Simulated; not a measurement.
SiP, settings compared

Input:

```yaml
crystal:
  lattice:
    - [3.02503, 0.0, 0.0]
    - [0.0, 3.02503, 0.0]
    - [0.0, 0.0, 3.02503]
  atoms:
    - { symbol: Si, position: [0.5, 0.5, 0.5] }
    - { symbol: P, position: [0.0, 0.0, 0.0] }
  symmetry: { tolerance: 0.0003 }
kpoints:
  mp_grid: { grid: [6, 6, 6], shift: [0, 0, 0] }
magnetization:
  spin_polarized: false
scf:
  occupations: { method: fermi_dirac }
hamiltonian:
  pseudopotentials: { kind: paw }
  xc: pbe
basis:
  ecutwfc: 420
output:
  forces: true
  stress: true
  eigenvalues: true
  write_density: true
  write_potential: true
  elf: true
  volumetric_format: npy
```

Launch command:

```bash
dft run input.yaml --threads 1 --pin off --max-ram 2560MiB --backend cpu --events-out ev --progress --plain --runs-dir out
```

Origin of the cell: a known structure type with other elements, at an estimated volume, so it need not be a known compound.

The smearing width isn't typed, so it takes its default of 0.1 eV.

Output of this run (shortened):

```
SCF iter   1: F=—  HF=-1390.474051 eV  Δρ=2.38e-3  dr2=9.31e-4
SCF iter   2: F=—  HF=-1390.474105 eV  Δρ=1.19e-3  dr2=2.08e-4
SCF iter   3: F=—  HF=-1390.474173 eV  Δρ=8.87e-5  dr2=3.18e-6
SCF iter   4: F=—  HF=-1390.474165 eV  Δρ=2.82e-5  dr2=4.10e-7
SCF iter   5: F=-1390.474165 eV  HF=-1390.474165 eV  Δρ=6.18e-6  dr2=2.01e-8
SCF iter   6: F=-1390.474165 eV  HF=-1390.474165 eV  Δρ=8.82e-7  dr2=4.08e-10
SCF 1 converged in 6 iterations: F = -1390.474165 eV  dr2 = 4.08e-10
SCF converged after 6 iterations
Free energy (F): -1390.474165 eV
Harris-Foulkes:  -1390.474165 eV  (|F-HF|=3.35e-10)
Internal energy: -1390.438621 eV  (E = F + TS)
E sigma→0 (E₀):  -1390.456393 eV
Entropy (-TS):   -0.035545 eV (-17.772 meV/atom)
Fermi energy:    11.546374 eV
--- Per-component energies (eV) ---
  E_band       = 48.124023
  E_kinetic    = 112.858497
  E_local      = -14.046172  (includes V_loc(G=0)·N_el)
  E_nonlocal   = 58.807486
  E_hartree    = 4.832511
  E_xc         = -118.408704
  E_vxc        = -109.914388  (∫ρ·V_xc dr)
  E_paw        = -1081.262126  (= ΣΔE_a)
  E_vpaw       = -9.246496  (= ΣTr[D̂ρ^β])
  E_aug_tail   = 0.000010  (compensation charges beyond the density's cutoff)
  E_ewald      = -353.220123
  E_smearing   = -0.035545  (= −TS)
  Σ components = -1390.474165   (vs F -1390.474165, Δ=0.00e0)
--- Forces (eV/Å), atoms counted from 1 ---
  atom   1  Si     0.000000     0.000000     0.000000
  atom   2  P     -0.000000     0.000000    -0.000000
  max |Σ_I F_I| component: 0.0 eV/Å
--- Stress (GPa, compression-positive) ---
        3.609887       0.000000       0.000000
       -0.000000       3.609887       0.000000
        0.000000       0.000000       3.609887
  P = ⅓ Tr σ = 3.6099 GPa (36.099 kbar)
```

The same input was run again with these changes:

1. `scf.mixing.algorithm` default → msr1; `scf.mixing.beta` default → 0.1; `crystal.symmetry` { tolerance: 0.0003 } → { detect: false }; `hamiltonian.pseudopotentials` { kind: paw } → { kind: nc, accuracy: standard }
2. `crystal.symmetry` { tolerance: 0.0003 } → { detect: false }
3. `crystal.symmetry` { tolerance: 0.0003 } → { detect: false }
4. `magnetization` { spin_polarized: false } → default; `crystal.atoms[0].spin` default → 2.0; `scf.max_iter` default → 50; typed moments: Si1 2

```
 run            end  SCF iterations  P (GPa)  max force component (eV/Å)  gap on mesh (eV)  moment (μB)  ΔE(σ→0) (meV/atom)
base      converged               6     3.61                       0.000                 –            –                   0
   1      converged               7     3.83                       0.000                 –            –                   –
   2      converged               6     3.61                       0.000                 –            –                0.00
   3      converged               6     3.61                       0.000                 –            –                0.00
   4  input refused               0        –                           –                 –            –                   –
```

Energies are compared only where functional, datasets, charge and starting cell are the same.

Caveats of the base run: no moments, though an odd count or open d shells may carry them; the k mesh is coarse if the cell is a metal.

Run 1: the cutoff lies below the datasets' advice.

The base run ran for 1.2 s on 1 thread of Arm Neoverse N1, with other jobs on the host, peak memory 0.25 GiB, from the program's own first density.
